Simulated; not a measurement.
Co, A15: geometry optimisation

Computed with an electronic-structure code, DFT, LDA (PW92), plane waves (420 eV) with PAW, scalar-relativistic. The PAW files were generated under PBE, with cores re-solved for the functional.

k-point mesh 6×6×6, Fermi-Dirac smearing 0.1 eV, no spin polarisation. Cell and atoms relax.

Starting structure:

```yaml
crystal:
  lattice:
    - [4.457857647, 0.0, 0.0]
    - [0.0, 4.457857647, 0.0]
    - [0.0, 0.0, 4.457857647]
  atoms:
    - { symbol: Co, position: [0.0, 0.0, 0.0] }
    - { symbol: Co, position: [0.5, 0.5, 0.5] }
    - { symbol: Co, position: [0.25, 0.0, 0.5] }
    - { symbol: Co, position: [0.75, 0.0, 0.5] }
    - { symbol: Co, position: [0.5, 0.25, 0.0] }
    - { symbol: Co, position: [0.5, 0.75, 0.0] }
    - { symbol: Co, position: [0.0, 0.5, 0.25] }
    - { symbol: Co, position: [0.0, 0.5, 0.75] }
hamiltonian:
  xc: lda
  pseudopotentials:
    kind: paw
    paw:
      Co: "pseudopotentials/Co.paw"
basis:
  ecutwfc: 420
  fft_grid_basis: typed
kpoints:
  mp_grid: { grid: [6, 6, 6], shift: [0, 0, 0] }
magnetization:
  spin_polarized: false
scf:
  occupations: { method: fermi_dirac, width: 0.1 }
relax:
  max_steps: 60
  f_tol: 0.01
  cell: {}
```

Question: What cell does the relaxation end in?

Answer: Pm-3n with a = 4.291 Å; 9.88 Å³ per atom against 11.07 at the start (-10.8 %).

Question: How much energy does the relaxation gain?

Answer: 106.8 meV per atom.

Path of the relaxation (the plane waves are chosen anew near the end, which can shift the energy a little):

```json
{"step": "0", "E − E(final) (meV/atom)": "106.78", "V (Å³/atom)": "11.074", "P (GPa)": "-25.58", "max force (eV/Å)": "0.000"}
{"step": "1", "E − E(final) (meV/atom)": "14.93", "V (Å³/atom)": "10.306", "P (GPa)": "-11.13", "max force (eV/Å)": "0.000"}
{"step": "2", "E − E(final) (meV/atom)": "-0.42", "V (Å³/atom)": "9.784", "P (GPa)": "3.02", "max force (eV/Å)": "0.000"}
{"step": "3", "E − E(final) (meV/atom)": "-1.15", "V (Å³/atom)": "9.883", "P (GPa)": "-0.02", "max force (eV/Å)": "0.000"}
{"step": "4", "E − E(final) (meV/atom)": "0.00", "V (Å³/atom)": "9.883", "P (GPa)": "-0.23", "max force (eV/Å)": "0.000"}
{"step": "5", "E − E(final) (meV/atom)": "-0.02", "V (Å³/atom)": "9.876", "P (GPa)": "0.00", "max force (eV/Å)": "0.000"}
{"step": "6", "E − E(final) (meV/atom)": "0.00", "V (Å³/atom)": "9.876", "P (GPa)": "0.00", "max force (eV/Å)": "0.000"}
```

Spin polarisation is off here; a magnetic state may lie lower.

Time and hardware: the run behind this (8 atoms in its input) took 42 s on 2 threads (processor not recorded). The program was a development build.
